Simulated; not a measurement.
NiS2, PdS2, PtS2: one prototype (3R-MoS2 type), with Ni, Pd, Pt on the same site. Each was relaxed with r2SCAN+rVV10 in a PAW code, and the gaps are read on those cells (d direct, i indirect). Simulated, non-magnetic, generated structures, which need not be known phases.

```
compound  a (Å)   c (Å)        gap, PBE (eV)     gap, r2SCAN (eV)
    NiS2  3.451  14.752  none (overlap 0.58)  none (overlap 0.47)
    PtS2  3.478  15.288  none (overlap 0.77)  none (overlap 0.81)
```

Task: Fill in the row for PdS2.

Result:
```csv
compound,a (Å),c (Å),"gap, PBE (eV)","gap, r2SCAN (eV)"
PdS2,3.445,14.678,none (overlap 1.01),none (overlap 1.04)
```
Pd is surrounded by 6 S at 2.44–2.48 Å; S is surrounded by 3 Pd at 2.48 Å; S is surrounded by 3 Pd at 2.44 Å.

Spin-orbit coupling is left out.

Where bands overlap the cell is a metal at that level, and these k meshes limit energies, forces and stress.

Cost: 12 timed runs behind this (inputs of 3 atoms) took 4.9 s to 4.8 min of wall time each (median 27 s), on 2 threads of Arm Neoverse V1 or Arm Neoverse V2 (where recorded). Some hosts were shared, so the times are rough. The program was a development build.
